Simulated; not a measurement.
What moves the pressure of PtS?

```xyz
2
Lattice="0.0000 2.7074 2.7074 2.7074 0.0000 2.7074 2.7074 2.7074 0.0000" Properties=species:S:1:pos:R:3 pbc="T T T"
Pt    0.0000    0.0000    0.0000
S     1.3537    1.3537    1.3537
```

Atoms are numbered in the order listed.

The cell was built from the zincblende type and relaxed in the same program, and has space group F-43m; it needn't be a known or the stable phase.

Method: DFT, PBE, all-electron LAPW, scalar-relativistic.

The runs use a Γ-centred 12×12×12 k mesh, Fermi–Dirac smearing of 0.03 eV, basis error target 0.5 meV/atom, no spin polarisation.

Spin–orbit coupling is off unless a change turns it on.

In this reference run the pressure is 0.1 GPa (positive in compression). Each change below is made alone, on the same k mesh, with fractional coordinates held unless an atom is moved; x, y and z are the Cartesian axes.

**Question.** One change shifts the pressure by +0.2 GPa. Which?
A. x and y strained by -2 %, z held
B. functional pbesol
C. volume scaled by 0.97
D. functional r2scan
E. spin-orbit coupling on
F. functional lda

**Answer.** E. The others give: volume scaled by 0.97, +3.8 GPa; x and y strained by -2 %, z held, +5.2 GPa; functional lda, -7.7 GPa; functional r2scan, -2.9 GPa; functional pbesol, -5.1 GPa.

Cost: 7 timed runs behind this (inputs of 2 atoms) took 30 s to 4.6 min of wall time each (median 49 s), on one thread (processor not recorded). The program was a development build.
